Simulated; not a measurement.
**TiAl (Pm-3m): following an unstable mode**

Which phase does TiAl (Pm-3m) fall into along its unstable mode, and how much energy does it gain?

Main program and level: unnamed code; DFT LDA, scalar-relativistic, plane waves, PAW.

The database entry behind the starting cell lists a temperature of 1381 K, so it need not match the best structure at ambient conditions.

**1. Starting point**

Symmetry: Pm-3m, No. 221, cubic system. Conventional cell: a = 3.124 Å, b = 3.124 Å, c = 3.124 Å, α = 90.00°, β = 90.00°, γ = 90.00°. Nearest to Ti lie 8 Al at 2.71 Å. Al has 8 Ti at 2.71 Å nearest. Farther neighbours are not listed.

**2. The dispersion**

The cell comes from relaxations at this level that are not shown. Stability and thermal properties need the whole zone. Linear response on a 4×4×4 q mesh gives force constants as far as a supercell of that size would.

Contents of input.yaml:

```yaml
crystal:
  lattice:
    - [3.1242198621, 0.0, 0.0]
    - [0.0, 3.1242198621, 0.0]
    - [0.0, 0.0, 3.1242198621]
  atoms:
    - { symbol: Ti, position: [0.5, 0.5, 0.5] }
    - { symbol: Al, position: [0.0, 0.0, 0.0] }
kpoints:
  mp_grid: { grid: [16, 16, 16] }
hamiltonian:
  xc: lda
scf:
  occupations: { method: methfessel_paxton, width: 0.2 }
output:
  eigenvalues: true
phonons:
  method: dfpt
  qmesh: [4, 4, 4]
  temperatures: { t_max: 1000, t_step: 50 }
  qpath:
    path:
      - [[0.0, 0.0, 0.0], [0.0, 0.5, 0.0], [0.5, 0.5, 0.0], [0.0, 0.0, 0.0], [0.5, 0.5, 0.5], [0.0, 0.5, 0.0]]
      - [[0.5, 0.5, 0.5], [0.5, 0.5, 0.0]]
    npoints: 10
```

Run with:

```console
$ dft run input.yaml --threads 4 --pin off --max-ram 7168MiB --backend cpu --events-out ev --progress --plain --runs-dir out
```

Numbers of over 12 decimals in the logs are rounded to 6 here.

What it wrote:

```text
Engine: dft, aarch64-unknown-linux-gnu
Pseudopotentials: kind: paw
Pseudopotential: Ti, paw, valence charge 12, recommended cutoff 420 eV (normal), Ti.paw
Pseudopotential: Al, paw, valence charge 3, recommended cutoff 420 eV (normal), Al.paw
Functional definition: SPW92
  exchange = slater_x
  correlation = pw_c
Crystal: 2 atoms, lattice volume = 30.495 Å³
Basis set: ecut = 420 eV, 619 PW (Γ), exchange–correlation on 48×48×48 points (8 copies of the dense FFT grid, shifted against one another)
Bands: 12, of which v1, the nominal top of the filled ones, is band 8 counted from 1 (7 counted from 0)
Symmetry: 48 space group operations
k-points: 165 of 4096
Non-local potential: Ti, projectors of the file, l = 0: 3, l = 1: 2, l = 2: 3, l = 3: 1
Non-local potential: Al, projectors of the file, l = 0: 2, l = 1: 2, l = 2: 1
PAW form: soft (Blöchl's): semilocal exchange-correlation on the pseudo side does not see the compensation charge
PAW frozen core: Ti, regenerated for the run's functional, and the local potential with it (the file was generated under x = pbe(κ = 0.804, μ = 0.219515), c = pbe(β = 0.066725))
PAW frozen core: Al, regenerated for the run's functional, and the local potential with it (the file was generated under x = pbe(κ = 0.804, μ = 0.219515), c = pbe(β = 0.066725))
PAW one-centre angular grid: Ti, 590 points (default); XC on 64 Gauss nodes
PAW one-centre angular grid: Al, 110 points (default); XC on 64 Gauss nodes
Initial density: superposition of atomic densities (neutral atoms: chi_scale 0, normalization atom), corrected by the library's trained network
Initial wavefunctions: pseudopotential atomic-orbital guess
Functional: x = slater, c = lda
SCF iter   1: F=—  HF=-2963.745154 eV  |F-HF|=—  |Δ(HF+E_count)|=         —  Δρ=8.54e-3  dr2=3.36e-2  ethr=1.77e-3  ⟨swp⟩=5.0  Hψ=10186  notcnv=0
preconditioner: auto → none  [metal: Δε(μ)=0.009 eV  Ē_g=5.461 eV  σ=0.200 eV  W_gap=0.04  n_scr=6 (ndim 8)  ℏωp=17.8 eV  f_vac=0.000  D(μ)=2.51/eV (n_scr^D=26)  sad-step TF]
SCF iter   2: F=—  HF=-2963.741270 eV  |F-HF|=—  |Δ(HF+E_count)|=   3.88e-3  S|Δr|=    0.00e0  Δρ=5.92e-3  dr2=1.77e-2  ethr=2.24e-4  ⟨swp⟩=1.0  Hψ=3300  notcnv=0
SCF iter   3: F=—  HF=-2963.737111 eV  |F-HF|=—  |Δ(HF+E_count)|=   4.16e-3  S|Δr|=    0.00e0  Δρ=5.34e-4  dr2=2.65e-5  ethr=1.18e-4  ⟨swp⟩=2.0  Hψ=2302  notcnv=0
SCF iter   4: F=—  HF=-2963.737129 eV  |F-HF|=—  |Δ(HF+E_count)|=   1.74e-5  S|Δr|=    0.00e0  Δρ=5.48e-5  dr2=7.93e-7  ethr=1.77e-7  ⟨swp⟩=2.4  Hψ=2932  notcnv=0
SCF iter   5: F=—  HF=-2963.737127 eV  |F-HF|=—  |Δ(HF+E_count)|=   1.85e-6  S|Δr|=    0.00e0  Δρ=1.33e-5  dr2=4.66e-8  ethr=5.28e-9  ⟨swp⟩=2.5  Hψ=3227  notcnv=0
SCF iter   6: F=—  HF=-2963.737127 eV  |F-HF|=—  |Δ(HF+E_count)|=   1.54e-8  S|Δr|=    0.00e0  Δρ=1.06e-6  dr2=6.30e-10  ethr=3.11e-10  ⟨swp⟩=2.3  Hψ=3157  notcnv=0
SCF iter   7: F=—  HF=-2963.737127 eV  |F-HF|=—  |Δ(HF+E_count)|=  2.01e-10  S|Δr|=    0.00e0  Δρ=1.51e-7  dr2=1.04e-11  ethr=4.20e-12  ⟨swp⟩=2.1  Hψ=2509  notcnv=0
SCF iter   8: F=-2963.737127 eV  HF=-2963.737127 eV  |F-HF|=1.82e-12  |Δ(HF+E_count)|=  1.82e-12  S|Δr|=    0.00e0  Δρ=1.26e-8  dr2=7.71e-14  ethr=1.00e-12  ⟨swp⟩=4.6  Hψ=6135  notcnv=0
the search or the solves at the SCF's close seem to have found levels that the self-consistency loop had missed (the run counts 1). By its estimate they hold under 1e-12 electrons; where the run keeps them, the occupations were computed again with them
SCF 1 converged in 8 iterations: F = -2963.737127 eV  dr2 = 7.71e-14
  greatest PAW one-centre occupation: 0.999 electrons in one spin orbital (limit 2), on the Ti atom at site 0 (counted from 0), in its partial waves of l = 0
phonons: the bands overlap, so this run is a metal and interpolates without the dipole-dipole term. If the crystal is really an insulator or semiconductor, its LO-TO splitting is missing
NSCF: frozen V_eff on 165 k-points
NSCF: frozen V_eff on 405 k-points
DFPT response loops at q = (0, 0, 0) (fractional): preconditioner auto → Kerker (q_TF=auto, 2.424 Å⁻¹) (partly filled bands, converged f_vac=0.000); β = 1.00, the filter's whole step (`scf.mixing.beta` (0.50) is not read by the response loops under this deck's `scf.mixing.preconditioner`; to damp them name `kerker` or `kerker_dos`, under which they read `scf.mixing.beta`, and type it under 1.00, their step now; both keys bind the ground state too); Broyden in place of MSR1
NSCF: frozen V_eff on 2592 k-points
DFPT response loops at q = (0, 0, 0.25) (fractional): mixed as the last ones told, above
NSCF: frozen V_eff on 1458 k-points
DFPT response loops at q = (0, 0, -0.5) (fractional): mixed as the last ones told, above
NSCF: frozen V_eff on 4608 k-points
DFPT response loops at q = (0, 0.25, 0.25) (fractional): mixed as the last ones told, above
NSCF: frozen V_eff on 2592 k-points
DFPT response loops at q = (0, 0.25, -0.5) (fractional): mixed as the last ones told, above
NSCF: frozen V_eff on 1458 k-points
DFPT response loops at q = (0, -0.5, -0.5) (fractional): mixed as the last ones told, above
NSCF: frozen V_eff on 4352 k-points
DFPT response loops at q = (0.25, 0.25, 0.25) (fractional): mixed as the last ones told, above
NSCF: frozen V_eff on 4608 k-points
DFPT response loops at q = (0.25, 0.25, -0.5) (fractional): mixed as the last ones told, above
NSCF: frozen V_eff on 2592 k-points
DFPT response loops at q = (0.25, -0.5, -0.5) (fractional): mixed as the last ones told, above
NSCF: frozen V_eff on 810 k-points
DFPT response loops at q = (-0.5, -0.5, -0.5) (fractional): mixed as the last ones told, above
SCF converged after 8 iterations
Stability not checked: this state was not tested for a lower state beside it, because cold or Methfessel-Paxton smearing, or corrected tetrahedra, fill the levels in a way that the test cannot read (fill_not_monotonic; see scf.lower_state_search)
Free energy (F): -2963.737127 eV
Harris-Foulkes:  -2963.737127 eV  (|F-HF|=1.82e-12)
Internal energy: -2963.734004 eV  (E = F + TS)
E sigma→0 (E₀):  -2963.736346 eV
Entropy (-TS):   -0.003122 eV (-1.561 meV/atom)
Fermi energy:    11.874417 eV
--- Per-component energies (eV) ---
  E_band       = -152.902420
  E_kinetic    = 298.568270
  E_local      = -999.562513  (includes V_loc(G=0)·N_el)
  E_nonlocal   = 24.134954
  E_hartree    = 426.655434
  E_xc         = -137.244378
  E_vxc        = -152.529179  (∫ρ·V_xc dr)
  E_paw        = -1443.199509  (= ΣΔE_a)
  E_vpaw       = -176.824910  (= ΣTr[D̂ρ^β])
  E_aug_tail   = 0.000099  (compensation charges beyond the density's cutoff)
  E_ewald      = -1133.468028
  E_core_change = 0.381667  (= ΣΔE_core)
  E_smearing   = -0.003122  (= −TS)
  E_closure    = 0.000000  (closes the sum)
  Σ components = -2963.737127   (vs F -2963.737127, Δ=0.00e0)
--- Band table (eV; the first three rows and the last of 165) ---
  k-point 0: bands = [... 4 lower, 2.4397, 10.3302, 10.3302, 13.7448, 13.7448, 13.7448, 16.5422, 16.5422]
  k-point 1: bands = [... 4 lower, 2.5050, 10.3038, 10.3600, 13.6278, 13.6278, 13.7531, 16.2658, 16.7047]
  k-point 2: bands = [... 4 lower, 2.6995, 10.1963, 10.4468, 13.3439, 13.3439, 13.7768, 15.6783, 17.1271]
  k-point 164: bands = [... 4 lower, 8.6310, 8.6310, 8.6310, 12.7342, 14.8850, 14.8850, 15.0034, 15.0034]
--- Phonons (Γ-DFPT): 2 representative perturbations + reference (Σ response iterations 6) ---
  ASR residual: 4.707e-6 → 0.000e0 eV/Å²; symmetrization residual: 4.220e-7 eV/Å²
  ASR residual per site (eV/Å²): 4.71e-6 3.95e-7
  Γ frequencies (cm⁻¹): 0.00 0.00 0.00 327.68 327.68 327.68
--- Phonons (arbitrary-q DFPT): 10 irreducible q on the 4×4×4 mesh ---
  q = [0.0000, 0.0000, 0.0000] (star 1, of the zone-centre solve; hermiticity 1.24e-7, symmetrization 2.69e-13): -0.00 -0.00 0.00 327.68 327.68 327.68
  q = [0.0000, 0.0000, 0.2500] (star 6, 4 solved perturbations in 4032 linear systems a pass and spin channel, the states on 1296 of 4096 k-point pairs; hermiticity 1.93e-7, symmetrization 6.32e-13): 113.09 113.09 129.64 310.20 310.20 310.26
  q = [0.0000, 0.0000, -0.5000] (star 3, 4 solved perturbations in 2268 linear systems a pass and spin channel, the states on 729 of 4096 k-point pairs; hermiticity 3.77e-14, symmetrization 5.90e-13): 209.06 209.06 216.61 265.46 268.49 268.49
  q = [0.0000, 0.2500, 0.2500] (star 12, 4 solved perturbations in 7056 linear systems a pass and spin channel, the states on 2304 of 4096 k-point pairs; hermiticity 3.97e-7, symmetrization 1.43e-14): -77.91 151.05 217.13 272.79 302.25 347.34
  q = [0.0000, 0.2500, -0.5000] (star 12, 6 solved perturbations on 1296 of 4096 k-point pairs; hermiticity 2.17e-7, symmetrization 8.16e-15): 69.52 108.54 211.79 276.46 329.04 331.79
  q = [0.0000, -0.5000, -0.5000] (star 3, 4 solved perturbations in 2268 linear systems a pass and spin channel, the states on 729 of 4096 k-point pairs; hermiticity 4.61e-7, symmetrization 3.90e-14): -126.94 -126.94 215.58 288.64 350.10 350.10
  q = [0.2500, 0.2500, 0.2500] (star 8, 2 solved perturbations on 2176 of 4096 k-point pairs; hermiticity 1.29e-7, symmetrization 6.13e-13): 105.27 105.27 187.67 305.12 321.27 321.27
  q = [0.2500, 0.2500, -0.5000] (star 12, 4 solved perturbations in 7056 linear systems a pass and spin channel, the states on 2304 of 4096 k-point pairs; hermiticity 2.92e-7, symmetrization 6.75e-13): 109.63 112.85 215.14 268.06 327.05 336.02
  q = [0.2500, -0.5000, -0.5000] (star 6, 4 solved perturbations in 4032 linear systems a pass and spin channel, the states on 1296 of 4096 k-point pairs; hermiticity 1.57e-8, symmetrization 2.55e-13): 61.78 61.78 225.08 266.35 320.99 320.99
  q = [-0.5000, -0.5000, -0.5000] (star 1, 2 solved perturbations on 405 of 4096 k-point pairs; hermiticity 1.12e-13, symmetrization 2.94e-12): 195.44 195.44 195.44 244.64 244.64 244.64
  sum rule: each row above includes the acoustic sum rule's correction from the zone centre's row sums; it moved no ω² by more than (0.16 cm⁻¹)²
  mesh force constants: q→R imaginary residual 4.30e-18; ASR residual 4.707e-6 → 0.000e0 eV/Å²; symmetrization residual 3.553e-15 eV/Å²
  interpolated dispersion: 62 rows × 6 modes
  density of states and harmonic sums: on the 20×20×20 q-mesh, interpolated from the force constants of a 4×4×4 supercell (no non-analytic term)
  largest difference from the sums on the solved wave vectors: F 1.14e-2 eV, S 2.19e-5 and C_V 1.05e-5 eV/K
  zero-point energy: 0.080692 eV/cell   skipped modes (ω ≤ 0): 135, of them read as no rigid motion or as one in doubt: 132 (4.498e-1 modes/cell left out, lowest -126.94 cm⁻¹)   left out of the sums: 7.50e-2 of the cell's modes: C_V's classical limit lies that fraction below 3 k_B per atom; for a crystal, a wire or a layer, F and S can be off by more, and a phonons.interpolated_qmesh denser along its periods is the remedy for the sampling
```

Wall time 4.7 min (4 threads of Arm Neoverse V2, shared host); peak memory 2.2 GiB; 18 min of CPU time.

In the SCF lines HF is the Harris–Foulkes energy and dr2 the Hartree energy of the density residual, in eV; the loop may stop once dr2 is under the threshold and the program's other checks hold. Hψ counts applications of the Hamiltonian.

This step gave:

```
volume per atom                                         : 15.25 Å³
gap on the k-mesh                                       : 0 eV
sum-rule residual before enforcement                    : 4.71e-6 eV/Å²
lowest frequency on the path                            : -126.9 cm⁻¹
point group                                             : m-3m
highest frequency on the path or at a solved wavevector : 352.6 cm⁻¹
highest optical mode at the zone centre (no LO-TO term) : 327.7 cm⁻¹
lowest optical zone-centre mode                         : 327.7 cm⁻¹
lowest mode on the q mesh (acoustic modes at Γ apart)   : -126.9 cm⁻¹
```

Frequencies (cm⁻¹) solved at each irreducible wavevector; negative means imaginary. Frequencies by wavevector, by row:

```tsv
q in reciprocal lattice units	star	mode 1	mode 2	mode 3	mode 4	mode 5	mode 6
0 0 0	1	0	0	0	327.7	327.7	327.7
0 0 0.25	6	113.1	113.1	129.6	310.2	310.2	310.3
0 0 -0.5	3	209.1	209.1	216.6	265.5	268.5	268.5
0 0.25 0.25	12	-77.9	151.1	217.1	272.8	302.2	347.3
0 0.25 -0.5	12	69.5	108.5	211.8	276.5	329	331.8
0 -0.5 -0.5	3	-126.9	-126.9	215.6	288.6	350.1	350.1
0.25 0.25 0.25	8	105.3	105.3	187.7	305.1	321.3	321.3
0.25 0.25 -0.5	12	109.6	112.8	215.1	268.1	327.1	336
0.25 -0.5 -0.5	6	61.8	61.8	225.1	266.4	321	321
-0.5 -0.5 -0.5	1	195.4	195.4	195.4	244.6	244.6	244.6
```

Interpolated from a 4×4×4 q mesh. The phonon branches at the labelled points (cm⁻¹):

```tsv
point	branch 1	branch 2	branch 3	branch 4	branch 5	branch 6
Γ	0	0	0	328	328	328
halfway	113	113	130	310	310	310
X	209	209	217	266	268	268
halfway	70	108	212	276	329	332
M	-127	-127	216	289	350	350
halfway	-78	151	217	273	302	347
Γ	0	0	0	328	328	328
halfway	105	105	188	305	321	321
R	195	195	195	245	245	245
halfway	110	113	215	268	327	336
X	209	209	217	266	268	268
jump to R	195	195	195	245	245	245
halfway	62	62	225	266	321	321
M	-127	-127	216	289	350	350
```

The phonon branches as a text plot (rows in cm⁻¹):

```
    343 |           ************                    **        ***
    323 |***       *      *    *************       ****      *
    303 |   ***   *        *****    *   *****     *    *    *
    283 |     ** * ********  **      ***    *    *      *  *  ***
    263 |      ****                          *  * ************
    243 |                                     ****        *
    223 |       *   *****    *         *           **    * ******
    203 |      *****     **   *      **       *****  ******
    183 |     *            **           *   **  *      ** *
    163 |    **   *            *           * *         *
    143 |    *    **         *      *    **      *    *    *
    123 |   *      *      *   *            **     ** **
    103 |                       *       *          **       *
     83 |  *                   *
     63 | **        *           ** *   *                     *
     43 | *                          **
     23 |*                       *
      3 |                         * *
    -17 |                        * *
    -37 |           *    *      *
    -57 |            *         *
    -77 |                    **
    -97 |            **   ***                                 *
   -117 |             ****                                     **
         Γ      X      M          Γ            R        X|R     M
```

Symmetry leaves 10 wavevectors to solve. The lowest mode among them, the acoustic zeros apart, lies at q = (0, -0.5, -0.5) and is imaginary, 126.9i cm⁻¹, so the energy falls along it.

**3. The mode frozen in, largest atomic shift 0 Å**

The mode followed lies at q = (0, 0.25, 0.25) with frequency 77.9i cm⁻¹, one of the unstable modes though not the softest. At small amplitude the distorted cell has space group no. 51 by a symmetry search on the positions. The undistorted cell that holds it gives the zero of energy on the same k mesh.

System of this step: TiAl. Symmetry: Pm-3m, No. 221, cubic system. Conventional cell: a = 3.124 Å, b = 3.124 Å, c = 3.124 Å, α = 90.00°, β = 90.00°, γ = 90.00°. Nearest to Ti lie 8 Al at 2.71 Å. Al has 8 Ti at 2.71 Å nearest. Farther neighbours are not listed.

Contents of input.yaml:

```yaml
crystal:
  lattice:
    - [3.1242198621, 0.0, 0.0]
    - [0.0, 3.1242198621, -3.1242198621]
    - [0.0, 6.2484397242, 6.2484397242]
  atoms:
    - { symbol: Ti, position: [0.5, 0.0, 0.25] }
    - { symbol: Ti, position: [0.5, 0.5, 0.5] }
    - { symbol: Ti, position: [0.5, 0.0, 0.75] }
    - { symbol: Ti, position: [0.5, 0.5, 0.0] }
    - { symbol: Al, position: [0.0, 0.5, 0.25] }
    - { symbol: Al, position: [0.0, 0.0, 0.5] }
    - { symbol: Al, position: [0.0, 0.5, 0.75] }
    - { symbol: Al, position: [0.0, 0.0, 0.0] }
kpoints:
  mp_grid: { grid: [12, 8, 4] }
hamiltonian:
  xc: lda
scf:
  occupations: { method: methfessel_paxton, width: 0.2 }
output:
  forces: true
  stress: true
  eigenvalues: true
```

What it wrote:

```text
[...]
Crystal: 8 atoms, lattice volume = 121.979 Å³
Basis set: ecut = 420 eV, 2405 PW (Γ)
Bands: 38, of which v1, the nominal top of the filled ones, is band 30 counted from 1 (29 counted from 0)
Symmetry: 32 space group operations
[...]
k-points: 105 of 384
[...]
k-point 0: bands = [... 26 lower, 10.3303, 10.3319, 10.3641, 11.9609, 11.9609, 12.5650, 12.5650, 12.7222, ... 12 higher]
  k-point 1: bands = [... 26 lower, 10.3113, 10.3598, 10.9647, 11.8119, 12.2744, 12.5597, 12.6015, 12.6069, ... 12 higher]
  k-point 2: bands = [... 26 lower, 10.4021, 10.4021, 11.5269, 11.5269, 12.5596, 12.5596, 12.7272, 12.7272, ... 12 higher]
  k-point 104: bands = [... 26 lower, 9.8920, 9.8920, 11.2872, 11.2872, 11.2872, 11.2872, 12.8040, 12.8040, ... 12 higher]
[key lines of the parts left out:]
SCF converged after 6 iterations
Free energy (F): -11854.945390 eV
Fermi energy:    11.875776 eV
P = ⅓ Tr σ = -0.0114 GPa (-0.114 kbar)
```

Wall time 7.5 s (4 threads); peak memory 0.71 GiB.

Numbers from this step:

```
pressure                         : -0.01137 GPa
energy from the undistorted cell : 0 meV/atom
```

The run ends at a pressure of -0.01 GPa.

**4. The mode frozen in, largest atomic shift 0.6 Å**

The atoms are moved along the unstable eigenvector, the largest shift by 0.6 Å, with the cell fixed.

input.yaml, the sections that differ from step 3:

```yaml
crystal:
  lattice:
    - [3.1242198621, 0.0, 0.0]
    - [0.0, 3.1242198621, -3.1242198621]
    - [0.0, 6.2484397242, 6.2484397242]
  atoms:
    - { symbol: Ti, position: [0.5, 0.0, 0.25] }
    - { symbol: Ti, position: [0.5, 0.3723321358, 0.5] }
    - { symbol: Ti, position: [0.5, 0.0, 0.75] }
    - { symbol: Ti, position: [0.5, 0.6276678642, 0.0] }
    - { symbol: Al, position: [0.0, 0.5, 0.25] }
    - { symbol: Al, position: [0.0, -0.1357984033, 0.5] }
    - { symbol: Al, position: [0.0, 0.5, 0.75] }
    - { symbol: Al, position: [0.0, 0.1357984033, 0.0] }
# kpoints, hamiltonian, scf, output: as in step 3
```

What it wrote:

```text
[...]
Crystal: 8 atoms, lattice volume = 121.979 Å³
Basis set: ecut = 420 eV, 2405 PW (Γ)
Bands: 38, of which v1, the nominal top of the filled ones, is band 30 counted from 1 (29 counted from 0)
Symmetry: 8 space group operations
[...]
k-points: 105 of 384
[...]
k-point 0: bands = [... 26 lower, 10.6512, 10.7618, 11.0028, 11.8313, 11.8691, 12.4239, 12.5236, 12.8213, ... 4 higher]
  k-point 1: bands = [... 26 lower, 10.6146, 10.8002, 11.2968, 11.8090, 12.1213, 12.4144, 12.4662, 12.8382, ... 4 higher]
  k-point 2: bands = [... 26 lower, 10.7055, 10.7055, 11.6584, 11.6584, 12.4158, 12.4158, 12.6842, 12.6842, ... 4 higher]
  k-point 104: bands = [... 26 lower, 9.9824, 9.9824, 11.3267, 11.3267, 11.7199, 11.7199, 11.9532, 11.9532, ... 4 higher]
[key lines of the parts left out:]
SCF converged after 7 iterations
Free energy (F): -11855.282508 eV
Fermi energy:    11.660979 eV
P = ⅓ Tr σ = 1.0818 GPa (10.818 kbar)
```

The job ended after 5.8 s (4 threads; peak memory 0.65 GiB; 23 s of CPU time).

This step gave:

| Property | Result |
| --- | --- |
| pressure | 1.082 GPa |
| energy from the undistorted cell | -42.47 meV/atom |

The energy, extrapolated to zero smearing, is -42.47 meV/atom against the undistorted cell.

The run ends at a pressure of 1.08 GPa, with forces up to 0.21 eV/Å.

**5. Energy along the mode, all amplitudes (two of the runs are shown above)**

An imaginary frequency means negative curvature, so the energy should fall and then rise again as anharmonic terms take over.

This step gave:

```yaml
depth_at_the_lowest_point_sampled: 42.47 meV/atom
largest_atomic_shift_at_that_point: 0.6 Å
```

Table of energy from the parent by largest atomic shift:

```tsv
largest atomic shift (Å)	energy from the parent (meV/atom)
0.000	0
0.040	-0.306
0.080	-1.25
0.140	-3.99
0.220	-10.3
0.320	-21.1
0.450	-34.9
0.600	-42.5
```

Displacement at unit largest shift by atom:

```tsv
atom	x (Å)	y (Å)	z (Å)	size
Ti1	0.000	0.000	0.000	0.000
Ti2	0.000	-0.665	0.665	0.940
Ti3	0.000	0.000	0.000	0.000
Ti4	0.000	0.665	-0.665	0.940
Al5	0.000	0.000	0.000	0.000
Al6	0.000	-0.707	0.707	1.000
Al7	0.000	0.000	0.000	0.000
Al8	0.000	0.707	-0.707	1.000
```

The lowest of the steps tried is the last one, at 0.6 Å, 42.5 meV/atom below the parent; the bottom of the well need not coincide with a step.

[end of part 1 of 2]

[Logs are printed without paths, hosts, clocks, repeated set-up lines and the standing remarks that a program may print on its own settings, such as how far it seeks lower states.]

[Hosts, paths, dates, database ids (printed as entryN), source tags and the programs' standing remarks are cut or masked in the printed files.]
